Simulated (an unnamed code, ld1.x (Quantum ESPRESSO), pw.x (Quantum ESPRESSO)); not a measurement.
## Equation-of-state test of one ultrasoft potential (Al (Z = 13))

aluminium, ultrasoft, made with ld1.x (Quantum ESPRESSO) 7.5 (PBE, scalar-relativistic). Core [Ne], reference 3s1.5 3p1.5. Waves: 3s (bound): rcut 1.50, rcutus 1.95 bohr; 3s channel at 0.25 Ry: rcut 1.50, rcutus 1.95 bohr; 3p (bound): rcut 1.90, rcutus 2.06 bohr; 3p channel at 0.15 Ry: rcut 1.90, rcutus 2.06 bohr; 3d channel at 0.35 Ry: rcut 2.65, rcutus 2.85 bohr; 3d channel at 0.9 Ry: rcut 2.65, rcutus 2.85 bohr. Local part: all-electron potential smoothed inside 1.65 bohr (lloc = -1). Core correction: none. Augmentation charge: PSQ, inside the norm-conserving radii.

Atomic tests: cutoffs needed: 8 Ry and 10 Ry (the cutoffs (Ry, on a coarse ladder) from which the occupation-weighted sum of valence levels, in a spherical-Bessel basis at the reference potential, stays within 10 and 1 mRy of its value at 400 Ry); ghost test: no extra level below or beside the all-electron valence levels (s, p, d, f tested) (spherical-Bessel basis up to 400 Ry, 20 bohr box); largest excitation error: +41 meV (all-electron minus pseudo) for 3s0 3p3, out of 7 test configurations.

Crystal test: fcc Al in pw.x 7.5, no spin, 14³ k-points, Fermi–Dirac smearing 0.01 Ry, cutoffs 40/320 Ry. The reference is all-electron LAPW (unnamed code) with the same functional, mesh and smearing; V0 and B0 come from Birch–Murnaghan fits to the pressures at five volumes. Errors are pseudo minus all-electron; Δ is the rms difference of the E(V) curves that follow from these fits, minima aligned, over ±6 % about the mean V0. Mesh and smearing are coarse, so the numbers serve the comparison and aren't converged zero-temperature values; the lattice is a test structure that the element need not adopt.

All-electron: a0 = 4.040 Å (V0 = 16.49 Å³/atom), B0 = 76.6 GPa.

**Question.** How far does the potential miss the all-electron equation of state?

**Answer.** mean pressure error (GPa): +1.44; a0 (Å): 4.065; a0 error (%): +0.60; B0 error (%): -0.8; Δ (meV/atom): 5.0. The largest radius (2.85 bohr) exceeds half the bond length (2.70 bohr), so the spheres overlap, which is one possible source of error among others. This is a poor potential for the solid.

| V (Å³/atom) | P all-electron (GPa) | P pseudo (GPa) |
| --- | --- | --- |
| 15.701 | 4.22 | 5.99 |
| 16.114 | 1.87 | 3.45 |
| 16.527 | -0.17 | 1.25 |
| 16.940 | -1.94 | -0.67 |
| 17.353 | -3.46 | -2.32 |

**Question.** At the middle volume, how do free energy and pressure move when the wave cutoff is lowered (ecutrho held at 320 Ry)?

**Answer.**

```tsv
cutoff (Ry)	shift of F (meV/atom)	shift of P (GPa)
18	+3.7	-0.05
24	+0.9	+0.00
32	+0.6	+0.00
```

The run at the middle volume (104 k-points, 6 iterations) took about 4.7 s on one core of a shared host (Neoverse-V2, 96 threads, 742 GiB, load 21).
